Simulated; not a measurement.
Theory: DFT PBE, scalar-relativistic, plane waves, PAW. All cells share a 420 eV cutoff and Γ-centred k meshes spaced at most about 0.3 Å⁻¹ (about 0.25 or finer for metals, 2π included). No spin polarisation.

Each guess is relaxed in cell and atoms at zero pressure, on a coarse mesh first where it starts far from rest and then on a converged one. The steps can't lower the symmetry of the start, but it can rise. Energies are static (0 K, no zero-point motion).

Two unrelaxed guesses for La3O:

A.

```
La O
1.0
     5.51632    0.00000    0.00000
     0.00000    5.51632    0.00000
     0.00000    0.00000    5.51632
La O
6 2
Direct
  0.25000 0.00000 0.50000
  0.75000 0.00000 0.50000
  0.00000 0.50000 0.25000
  0.00000 0.50000 0.75000
  0.50000 0.75000 0.00000
  0.50000 0.25000 0.00000
  0.00000 0.00000 0.00000
  0.50000 0.50000 0.50000
```

B.

```
La O
1.0
     5.76524    0.00000    0.00000
    -2.88262    4.99284    0.00000
     0.00000    0.00000    3.53950
La O
3 1
Direct
  0.50000 0.00000 0.00000
  0.00000 0.50000 0.00000
  0.50000 0.50000 0.00000
  0.00000 0.00000 0.50000
```

Question: Which guess leads to the lower structure, and by how much?

Answer: A ends lower, by 257 meV/atom. A: Pm-3n at 21.0 Å³/atom → Pm-3n at 27.1 Å³/atom; B: P6/mmm at 25.5 Å³/atom → P6/mmm at 26.7 Å³/atom. Counting La atoms around O (those within 1.25 times the shortest such distance or 1.15 times the sum of covalent radii; the shortest distance is added where it is long for a bond), the end of A has O 12 from 3.4 Å and the end of B has O 12 from 3.5 Å. End of A. Conventional cell: a = 6.004 Å. La has 2 La at 3.00 Å, 4 O at 3.36 Å and 8 La at 3.68 Å; O has 12 La at 3.36 Å. End of B. Conventional cell: a = 6.068 Å, c = 3.347 Å. La has 4 La at 3.03 Å, 2 La at 3.35 Å, 4 O at 3.46 Å and 8 La at 4.52 Å; around O lie 2 O at 3.35 Å and 12 La at 3.46 Å.

Ends held by symmetry can be saddle points. Neither end is the lowest form computed: that has space group P6_3/mcm (No. 193) and lies 1.23 eV/atom below the better end. In P6/mmm an odd number of electrons in the primitive cell allows no gap without spin; a larger cell or a magnetic state could open one. A magnetic state wasn't ruled out in cells without spin, among them P6/mmm. Some types were kept out of the candidates beforehand, so the set may lack a known form.
